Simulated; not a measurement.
## YCl3, settings compared

Run with:

```bash
dft run input.yaml --threads 1 --pin off --max-ram 2560MiB --backend cpu --events-out ev --progress --plain --runs-dir out
```

The input file (plane waves):

```yaml
crystal:
  lattice:
    - [6.5842333, -0.03280568, 0.04196987]
    - [-3.32052674, 5.8017621, 0.04251288]
    - [-3.2653286, 2.00819957, 5.82151051]
  atoms:
    - { symbol: "Y", position: [0.984534, 0.982444, 0.008097] }
    - { symbol: "Y", position: [0.508787, 0.50671, 0.500227] }
    - { symbol: Cl, position: [0.149038, 0.65063, 0.265145] }
    - { symbol: Cl, position: [0.381746, 0.277708, 0.257695] }
    - { symbol: Cl, position: [0.745685, 0.847687, 0.272609] }
    - { symbol: Cl, position: [0.853111, 0.332826, 0.771325] }
    - { symbol: Cl, position: [0.654943, 0.729562, 0.76595] }
    - { symbol: Cl, position: [0.256333, 0.146648, 0.738579] }
kpoints:
  mp_grid: { grid: [4, 4, 3], shift: [0.0, 0.0, 0.5] }
magnetization:
  spin_polarized: false
scf:
  occupations: { method: fermi_dirac }
hamiltonian:
  pseudopotentials: { kind: paw }
  xc: lda
basis:
  ecutwfc: 420
output:
  forces: true
  stress: true
  eigenvalues: true
  write_density: true
  write_potential: true
  elf: true
  volumetric_format: npy
```

Origin of the cell: a known structure type with other elements, at an estimated volume, so it need not be a known compound.

The smearing width isn't typed, so it takes its default of 0.1 eV.

Output of this run (shortened):

```
Pseudopotentials: kind: paw
Pseudopotential: Y, paw, valence charge 11, recommended cutoff 420 eV (normal), Y.paw
Pseudopotential: Cl, paw, valence charge 7, recommended cutoff 420 eV (normal), Cl.paw
Functional definition: SPW92
  exchange = slater_x
  correlation = pw_c
Crystal: 8 atoms, lattice volume = 221.706 Å³
Basis set: ecut = 420 eV, 4335 PW (Γ)
Bands: 40, of which v1, the nominal top of the filled ones, is band 32 counted from 1 (31 counted from 0)
Symmetry: 1 space group operations
Space group: P1 (ITA 1), of the structure as read, at distance tolerance 6.1e-5 Å
k-points: 26 of 48 (time reversal used)
[… 4 lines left out …]
Initial density: superposition of atomic densities (neutral atoms: chi_scale 0, normalization atom), corrected by the library's trained network
Functional: x = slater, c = lda
SCF iter   1: F=—  HF=-13772.351258 eV  Δρ=6.80e-3  dr2=1.15e-1
SCF iter   2: F=—  HF=-13772.322045 eV  Δρ=3.25e-3  dr2=1.79e-2
SCF iter   3: F=—  HF=-13772.318067 eV  Δρ=7.91e-4  dr2=1.11e-3
SCF iter   4: F=—  HF=-13772.318058 eV  Δρ=1.08e-4  dr2=3.92e-5
SCF iter   5: F=—  HF=-13772.318021 eV  Δρ=2.93e-5  dr2=4.53e-6
SCF iter   6: F=—  HF=-13772.318022 eV  Δρ=9.23e-6  dr2=4.53e-7
SCF iter   7: F=-13772.318023 eV  HF=-13772.318023 eV  Δρ=3.00e-6  dr2=3.39e-8
SCF 1 converged in 7 iterations: F = -13772.318023 eV  dr2 = 3.39e-8
SCF converged after 7 iterations
Free energy (F): -13772.318023 eV
Harris-Foulkes:  -13772.318023 eV  (|F-HF|=1.25e-8)
Internal energy: -13772.318023 eV  (E = F + TS)
E sigma→0 (E₀):  -13772.318023 eV
Fermi energy:    4.139407 eV
--- Per-component energies (eV) ---
  E_band       = -487.862288
  E_kinetic    = 1594.282664
  E_local      = -3594.583752  (includes V_loc(G=0)·N_el)
  E_nonlocal   = 290.203195
  E_hartree    = 1229.714728
  E_xc         = -985.215903
  E_vxc        = -1133.968792  (∫ρ·V_xc dr)
  E_paw        = -9201.246890  (= ΣΔE_a)
  E_vpaw       = -103.226720  (= ΣTr[D̂ρ^β])
  E_aug_tail   = 0.000600  (compensation charges beyond the density's cutoff)
  E_ewald      = -3107.274787
  E_core_change = 1.802122  (= ΣΔE_core)
  E_smearing   = -0.000000  (= −TS)
  Σ components = -13772.318023   (vs F -13772.318023, Δ=0.00e0)
--- Forces (eV/Å), atoms counted from 1 ---
  atom   1  Y      1.107729     0.842226     0.065122
  atom   2  Y     -0.869210    -1.151387     1.233625
  atom   3  Cl    -0.093571    -0.558996     0.290864
  atom   4  Cl     0.434117    -1.526823    -1.153776
  atom   5  Cl     1.138634     2.226841    -1.399205
  atom   6  Cl    -0.123251     0.887153    -0.417254
  atom   7  Cl    -0.657104     0.345148     0.370171
  atom   8  Cl    -0.937364    -1.064176     1.010436
  max |Σ_I F_I| component: 1.94e-5 eV/Å
--- Stress (GPa, compression-positive) ---
        6.278123       0.222292      -1.092364
        0.222291       8.155601      -2.456020
       -1.092364      -2.456020       7.003575
  P = ⅓ Tr σ = 7.1458 GPa (71.458 kbar)
```

The same input was run again with these changes:

1. `scf.occupations.method` fermi_dirac → tetrahedron_uncorrected; `scf.n_extra_bands` default → 8
2. `accuracy` default → medium; `scf.lower_state_search` default → standard
3. `scf.occupations.width` default → 0.05; `scf.occupations.method` fermi_dirac → cold; `scf.mixing.preconditioner` default → resta
4. `scf.max_iter` default → 3

| run | end | SCF iterations | P (GPa) | max force component (eV/Å) | moment (μB) | ΔE(σ→0) (meV/atom) |
| --- | --- | --- | --- | --- | --- | --- |
| base | converged | 7 | 7.15 | 2.227 | – | 0 |
| 1 | converged | 7 | 7.15 | 2.227 | – | 0.00 |
| 2 | converged | 7 | 7.15 | 2.227 | – | 0.00 |
| 3 | converged | 7 | 7.15 | 2.227 | – | 0.00 |
| 4 | SCF not converged | 3 | – | – | – | – |

Energies are compared only where functional, datasets, charge and starting cell are the same.

The base run ran for 11 s on 1 thread of Intel(R) Xeon(R) Gold 6455B (Sapphire Rapids), on a shared host, peak memory 0.48 GiB, from the program's own first density.
